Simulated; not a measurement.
An ordered 8-atom cell of Ga₂AsP on the zincblende lattice (I-42d) at its r2SCAN geometry, run in a PAW code at 3 levels of theory. No magnetic order. The prototype was imposed, so other structures may be more stable.

The PBE+SOC input:
```yaml
crystal:
  lattice:
    - [-2.7789891759, 2.7789891759, 5.5530253686]
    - [2.7789891759, -2.7789891759, 5.5530253686]
    - [2.7789891759, 2.7789891759, -5.5530253686]
  atoms:
    - { symbol: P, position: [0.0, 0.0, 0.0] }
    - { symbol: Ga, position: [0.625, 0.6371138923, 0.5121138923] }
    - { symbol: P, position: [0.25, 0.75, 0.5] }
    - { symbol: Ga, position: [0.8871138923, 0.375, 0.0121138923] }
    - { symbol: As, position: [0.5, 0.5, 0.0] }
    - { symbol: Ga, position: [0.125, 0.1128861077, 0.4878861077] }
    - { symbol: As, position: [0.75, 0.25, 0.5] }
    - { symbol: Ga, position: [0.3628861077, 0.875, -0.0121138923] }
kpoints:
  mp_grid: { grid: [6, 6, 6] }
  band_path:
    path:
      - [0.0, 0.0, 0.0]
      - [0.0, 0.0, 0.5]
      - [0.25, 0.25, 0.25]
      - [0.0, 0.5, 0.0]
      - [0.5, 0.5, -0.5]
      - [0.3126115426, 0.6873884574, -0.3126115426]
      - [-0.3126115426, 0.3126115426, 0.3126115426]
      - [-0.1252230852, 0.1252230852, 0.5]
      - [0.5, 0.5, -0.1252230852]
    npoints: 1
hamiltonian:
  xc: pbe
scf:
  occupations: { method: fermi_dirac, width: 0.02 }
  n_extra_bands: 12
magnetization:
  noncollinear: true
  spin_orbit: true
output:
  forces: true
  stress: true
  eigenvalues: true
```

Main results, then, where recorded, the levels near the gap in eV from the Fermi energy (columns number the bands from 0), one row a point of the path (Γ, X, P, N, M, S, S₀, R, G):
```
Crystal: 8 atoms, lattice volume = 171.539 Å³
Symmetry: 8 space group operations + 8 with time reversal
Magnetic group: BNS 122.334 (UNI 994)
```
```
Basis set: ecut = 420 eV, 3411 PW (Γ)
k-points: 30 of 216 (time reversal used)
SCF 1 converged in 9 iterations: F = -26359.337099 eV  dr2 = 4.86e-8
Free energy (F): -26359.337099 eV
Fermi energy:    8.251079 eV
--- Forces (eV/Å), atoms counted from 1 ---
  atom   1  P       0.00000      0.00000      0.00000
  atom   2  Ga      0.05301      0.00000      0.00000
  atom   3  P       0.00000      0.00000      0.00000
  atom   4  Ga      0.00000      0.05301      0.00000
  atom   5  As      0.00000      0.00000      0.00000
  atom   6  Ga    -0.05301      0.00000      0.00000
  atom   7  As      0.00000      0.00000      0.00000
  atom   8  Ga      0.00000    -0.05301      0.00000
--- Stress (GPa, compression-positive) ---
        2.635553       0.000000       0.000000
        0.000000       2.635553       0.000000
        0.000000       0.000000       2.621084
  P = ⅓ Tr σ = 2.6307 GPa (26.307 kbar)
```

PBE+SOC gives a direct gap of 1.07 eV at Γ.

**Question.** In the first input these blocks are replaced (the band path and keys that only write files left aside):
```yaml
kpoints:
  mp_grid: { grid: [4, 4, 4] }
hamiltonian:
  xc: hse06
scf:
  occupations: { method: fixed }
  n_extra_bands: 6
```
(magnetization left out)
What comes out?

**Answer.**
```
Basis set: ecut = 420 eV, 3411 PW (Γ)
k-points: 13 of 64 (time reversal used)
SCF 1 stopped early in 4 iterations: F = -26358.740330 eV  dr2 = 4.79e-5
Exchange kernel: α = 0.2500, screened, ω = 0.2079 Å⁻¹, Wigner–Seitz truncation, v(0) = 1046.6074 eV·Å³, q-mesh 4×4×4
SCF 2 stopped early in 7 iterations: F = -26364.392066 eV  dr2 = 4.02e-6
hybrid outer 1: dexx = +4.251e-2 eV, tail = 2.01e-4 eV
SCF 3 converged in 6 iterations: F = -26364.391891 eV  dr2 = 1.30e-9
hybrid outer 2: dexx = +6.159e-6 eV, tail = 1.11e-7 eV, Δε = 3.21e-3 eV, ΔF = 2.49e-3 eV/Å
SCF 4 converged in 2 iterations: F = -26364.391891 eV  dr2 = 6.76e-10
hybrid outer 3: dexx = +2.635e-9 eV, tail = 1.84e-9 eV, Δε = 7.86e-5 eV, ΔF = 6.79e-6 eV/Å
Free energy (F): -26364.391891 eV
Fermi energy:    7.232732 eV
--- Forces (eV/Å), atoms counted from 1 ---
  atom   1  P       0.00000      0.00000      0.00000
  atom   2  Ga      0.00327      0.00000      0.00000
  atom   3  P       0.00000      0.00000      0.00000
  atom   4  Ga      0.00000      0.00327      0.00000
  atom   5  As      0.00000      0.00000      0.00000
  atom   6  Ga    -0.00327      0.00000      0.00000
  atom   7  As      0.00000      0.00000      0.00000
  atom   8  Ga      0.00000    -0.00327      0.00000
--- Stress (GPa, compression-positive) ---
        0.639871       0.000000       0.000000
        0.000000       0.639871       0.000000
        0.000000       0.000000       0.622257
  P = ⅓ Tr σ = 0.6340 GPa (6.340 kbar)
```
```tsv
band_42	band_43	band_44	band_45	band_46	band_47	band_48
-2.891	-0.017	-0.017	0.000	2.055	2.136	2.421
-1.228	-1.228	-1.090	-1.090	2.096	2.096	3.778
-1.272	-1.272	-1.248	-1.248	3.051	3.051	3.299
-2.526	-2.355	-1.549	-1.179	3.911	4.023	4.193
-1.830	-1.830	-1.771	-1.771	2.130	2.130	2.430
-2.311	-2.256	-1.187	-1.147	2.414	3.695	4.113
-2.311	-2.256	-1.187	-1.147	2.414	3.695	4.113
-1.401	-1.401	-1.323	-1.323	2.519	2.519	4.525
-1.401	-1.401	-1.323	-1.323	2.519	2.519	4.525
```
The HSE06 gap is direct at Γ: 2.06 eV. The mean pressure is +0.6 GPa (compression positive), so HSE06 would enlarge the cell's volume. The stress of a hybrid is loosely converged here.

**Question.** Another run on the same cell gave
```
Basis set: ecut = 420 eV, 3411 PW (Γ)
k-points: 13 of 64 (time reversal used)
SCF 1 stopped early in 4 iterations: F = -26358.740227 eV  dr2 = 5.02e-5
SCF 2 stopped early in 6 iterations: F = -26364.819820 eV  dr2 = 1.13e-5
hybrid outer 1: dexx = +5.883e-2 eV, tail = 2.43e-4 eV
SCF 3 converged in 6 iterations: F = -26364.819822 eV  dr2 = 8.75e-10
hybrid outer 2: dexx = +1.162e-5 eV, tail = 1.80e-7 eV, Δε = 3.72e-3 eV, ΔF = 7.09e-4 eV/Å
SCF 4 converged in 2 iterations: F = -26364.819823 eV  dr2 = 1.39e-9
hybrid outer 3: dexx = +4.275e-9 eV, tail = 3.57e-9 eV, Δε = 8.30e-5 eV, ΔF = 5.45e-6 eV/Å
Free energy (F): -26364.819823 eV
Fermi energy:    6.908702 eV
--- Forces (eV/Å), atoms counted from 1 ---
  atom   1  P       0.00000      0.00000      0.00000
  atom   2  Ga      0.00260      0.00000      0.00000
  atom   3  P       0.00000      0.00000      0.00000
  atom   4  Ga      0.00000      0.00260      0.00000
  atom   5  As      0.00000      0.00000      0.00000
  atom   6  Ga    -0.00260      0.00000      0.00000
  atom   7  As      0.00000      0.00000      0.00000
  atom   8  Ga      0.00000    -0.00260      0.00000
--- Stress (GPa, compression-positive) ---
        0.411078       0.000000       0.000000
        0.000000       0.411078       0.000000
        0.000000       0.000000       0.394518
  P = ⅓ Tr σ = 0.4056 GPa (4.056 kbar)
```
```tsv
band_42	band_43	band_44	band_45	band_46	band_47	band_48
-2.944	-0.015	-0.015	0.000	2.657	2.782	3.072
-1.252	-1.252	-1.112	-1.112	2.721	2.721	4.439
-1.299	-1.299	-1.274	-1.274	3.696	3.696	3.951
-2.585	-2.408	-1.585	-1.206	4.581	4.689	4.867
-1.872	-1.872	-1.810	-1.810	2.774	2.774	3.081
-2.357	-2.301	-1.215	-1.173	3.054	4.357	4.783
-2.357	-2.301	-1.215	-1.173	3.054	4.357	4.783
-1.422	-1.422	-1.344	-1.344	3.141	3.141	5.205
-1.422	-1.422	-1.344	-1.344	3.141	3.141	5.205
```
Which level of theory gave it?

**Answer.** It is PBE0, judged by the exchange loop and the size of the gap (a near hybrid could fit too), on 4×4×4; the blocks that differ from the first input, but for the band path:
```yaml
kpoints:
  mp_grid: { grid: [4, 4, 4] }
hamiltonian:
  xc: pbe0
scf:
  occupations: { method: fixed }
  n_extra_bands: 6
```
(magnetization left out)
PBE0 gives a direct gap of 2.66 eV at Γ. The mean stress, +0.4 GPa, is small, and the program warns that its thresholds are loose for a hybrid's stress.

Small level splittings and stresses of the hybrids carry the error of their coarser meshes.

Totals of different functionals, or with and without spin-orbit coupling, can't be compared.

Only the levels marked +SOC include spin-orbit coupling.

Cost: 6 timed runs behind this (inputs of 8 atoms) took 17 s to 3.3 min of wall time each (median 65 s), on 4 threads of Arm Neoverse V2. For example: PBE band structure, 17 s; r2SCAN relaxation, 54 s; PBE relaxation, 55 s; PBE0 single point, 3.3 min; HSE06 single point, 3.3 min. Launch command: `dft run input.yaml --threads 4 --pin off --max-ram 6451MiB --backend cpu --events-out ev --progress --plain --runs-dir out`. This isn't a like-for-like benchmark. The hosts were shared with other jobs. The program was a development build.
